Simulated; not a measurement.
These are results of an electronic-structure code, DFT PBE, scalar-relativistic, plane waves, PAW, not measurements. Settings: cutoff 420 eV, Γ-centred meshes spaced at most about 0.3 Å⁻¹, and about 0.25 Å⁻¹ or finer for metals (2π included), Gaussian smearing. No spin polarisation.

Temperature and zero-point effects are left out.

Task: Order these relaxed structures of CsTl by energy, lowest first, with the energy over the lowest of them.
A.

```xyz
4
Lattice="4.2842 0.0000 0.0000 -2.1421 3.7102 0.0000 0.0000 0.0000 13.6272" Properties=species:S:1:pos:R:3 pbc="T T T"
Cs    0.0000    2.4735    0.7159
Cs    2.1421    1.2367    7.5295
Tl    0.0000    2.4735    4.4911
Tl    2.1421    1.2367   11.3047
```

B.

```xyz
4
Lattice="4.3315 0.0000 0.0000 -2.1657 3.7511 0.0000 0.0000 0.0000 12.5811" Properties=species:S:1:pos:R:3 pbc="T T T"
Cs    0.0000    0.0000    0.0000
Cs    0.0000    0.0000    6.2905
Tl    0.0000    2.5008    3.1453
Tl    2.1657    1.2504    9.4358
```

C.

```xyz
2
Lattice="4.6636 0.0000 0.0000 0.0000 4.6636 0.0000 0.0000 0.0000 4.6636" Properties=species:S:1:pos:R:3 pbc="T T T"
Cs    2.3318    2.3318    2.3318
Tl    0.0000    0.0000    0.0000
```

Result: C (0 meV/atom), B (67 meV/atom), A (143 meV/atom). Forms: C caesium chloride type, Pm-3m; B P6_3/mmc; A P6_3mc. Counting all near atoms (those within 1.25 times the shortest distance at each site; a plus sign parts nearer from farther groups): C has Cs 8+6, Tl 8+6; B has Cs 12, Tl 12; A has Cs 10, Tl 10. All come from invented guesses. Shaken at random and relaxed again, C came back. Even the lowest of the cells shown lies +0.08 eV/atom against the elements.

These runs have no spin–orbit coupling, which can matter for Tl. Cells without such a test can be saddle points. Some structure types and database cells were kept out of the candidates from the start, so a known form may be missing.
